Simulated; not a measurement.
## Be₂CdS₃ (Cmc2_1) at 2 levels of theory

One geometry, relaxed with PBE; plane waves with PAW potentials, scalar-relativistic. No spin polarisation. Gaps are the least over mesh and band path; pressure is positive in compression.

Space group Cmc2_1 (No. 36). a = 11.039 Å, b = 6.383 Å, c = 5.973 Å, α = 90.00°, β = 90.00°, γ = 90.00°
| atom | site | symmetry | x | y | z |
| --- | --- | --- | --- | --- | --- |
| Be | 8b | 1 | 0.3269 | 0.8414 | 0.5045 |
| Cd | 4a | m.. | 0.5000 | 0.3216 | 0.4993 |
| S | 8b | 1 | 0.6925 | 0.1440 | 0.3612 |
| S | 4a | m.. | 0.5000 | 0.7165 | 0.4242 |

```
level  cutoff (eV)  k mesh  gap (eV)  pressure (GPa)
  PBE          420   4×4×4      3.08             0.0
```

**Question.** What comes out on the same cell with r2SCAN?

**Answer.**
| level | cutoff (eV) | k mesh | gap (eV) | pressure (GPa) |
| --- | --- | --- | --- | --- |
| r2SCAN | 500 | 4×4×4 | 3.58 | -0.9 |

The structure comes from a proposed guess; another structure or a mixture of phases may lie lower.

Wall-clock times with 12 atoms in the input, where recorded: PBE cell relaxation (2 runs), 32 to 81 s each; PBE single point, 3.5 min; r2SCAN single point, 6.1 min. They ran on one thread of Arm Neoverse V1. The times give a sense of scale, and aren't a controlled comparison. The hosts were shared, and the program was a development build.
